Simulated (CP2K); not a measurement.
TiP:

```
Ti P
1.0
     3.92487    0.00000    0.00000
     1.96243    3.39903    0.00000
     1.96243    1.13301    3.20464
Ti P
1 1
Cartesian
  3.9249 2.2660 1.6023
  1.9624 1.1330 0.8012
```

The cell was built by a generator and needn't be a form met in nature.

Base run:

```yaml
Program: CP2K 2026.2
Functional: SCAN
Potentials_or_basis: POTENTIAL_UZH Ti GTH-PBE-q12, P GTH-PBE-q5; TZVP-MOLOPT-PBE-GTH basis
Density_cutoff: 9184 eV
k_mesh: 8 × 8 × 8
Occupations: fermi-dirac, width 0.05 eV
Spin: no spin polarisation
```

Its results: band gap on the k mesh none (metal or under the smearing width); pressure -0.9 GPa.

After a change of settings the same cell gave: band gap on the k mesh none (metal or under the smearing width); pressure -2.1 GPa. Which change was it?
A. functional from SCAN to PBEsol
B. functional from SCAN to LDA
C. functional from SCAN to BLYP
D. functional from SCAN to optB88-vdW

A.

Caveats: the potentials were made for another functional, which shifts forces and pressure; the basis of atomic orbitals isn't converged, which shifts pressures, moduli and gaps.

Runs at the PBE level aren't shown here.

Run times: 6 timed runs behind this (inputs of 2 atoms) took 35 s to 1.7 min of wall time each (median 36 s), on one thread of AMD EPYC 9R45 (Zen 5). Among them: PBEsol band structure, 35 s; LDA band structure, 35 s; BLYP single point, 37 s; SCAN band structure, 1.7 min. This isn't a like-for-like benchmark. The hosts were shared with other jobs, which can slow a run.
